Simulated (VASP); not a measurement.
The system is SiMo3.

```
Si Mo
1.0
     4.26123    0.00000    0.00000
     0.00000    4.26123    0.00000
     0.00000    0.00000    4.00131
Si Mo
1 3
Direct
  0.50000 0.50000 0.50000
  0.00000 0.50000 0.00000
  0.50000 0.00000 0.00000
  0.00000 0.00000 0.50000
```

The cell was built by a generator and needn't be a form met in nature.

```yaml
Program: VASP 6.6.1
Task: relaxation of cell and atoms
Functional: PBE
Potentials_or_basis: VASP PAW PBE potentials, release 64 (Si, Mo_sv)
Cutoff: 520 eV
k_mesh: 5 × 5 × 5
Occupations: gaussian, width 0.15 eV
Spin: no spin polarisation
```

At the start: pressure -29.5 GPa; volume 18.16 Å³/atom.

Q: How do energy, volume and symmetry change on relaxing?

A: Over 22 steps the energy falls by 402.8 meV/atom and the volume is 14.90 Å³/atom (-18.0 %); space group P4/mmm (No. 123, to 0.05 Å).

The path:
```tsv
step	energy change (eV)	largest force (eV/Å)	pressure (GPa)	volume (Å³)
1	0.0000	0.0000	-29.49	72.66
2	5.0012	0.0000	158.85	42.86
3	-1.3613	0.0000	-4.86	61.31
4	-1.3785	0.0000	-1.62	60.44
5	-1.3806	0.0000	-0.43	60.02
6	-1.3798	0.0000	0.66	59.78
7	-1.3894	0.0000	1.14	59.75
8	-1.4256	0.0000	1.38	59.62
9	-1.5145	0.0000	2.66	59.19
10	-1.4986	0.0000	9.20	57.64
11	-1.5802	0.0000	4.42	58.69
12	-1.5814	0.0000	6.29	58.21
13	-1.5890	0.0000	5.57	58.38
14	-1.5934	0.0000	5.52	58.49
15	-1.6001	0.0000	3.49	58.84
16	-1.6004	0.0000	3.10	58.92
17	-1.6000	0.0000	3.20	59.03
18	-1.6029	0.0000	2.61	59.13
19	-1.6091	0.0000	1.18	59.43
20	-1.6107	0.0000	-1.39	60.04
21	-1.6118	0.0000	-1.08	59.81
22	-1.6111	0.0000	-0.22	59.61
```

Final structure:
```xyz
4
Lattice="4.3098 0.0000 0.0000 0.0000 4.3098 0.0000 0.0000 0.0000 3.2094" Properties=species:S:1:pos:R:3 pbc="T T T"
Si    2.1549    2.1549    1.6047
Mo    0.0000    2.1549    0.0000
Mo    2.1549    0.0000    0.0000
Mo    0.0000    0.0000    1.6047
```

Caveat: the volume moved by over 15 % at a fixed basis, so the end points are rough.

Run time: the PBE cell relaxation behind this (4 atoms in its input) took 95 s (wall time) on one MPI rank of Intel Xeon 6975P-C (Granite Rapids). Command: `mpirun -np 1 vasp_std > vasp.out`. The host was shared, so the time is rough.
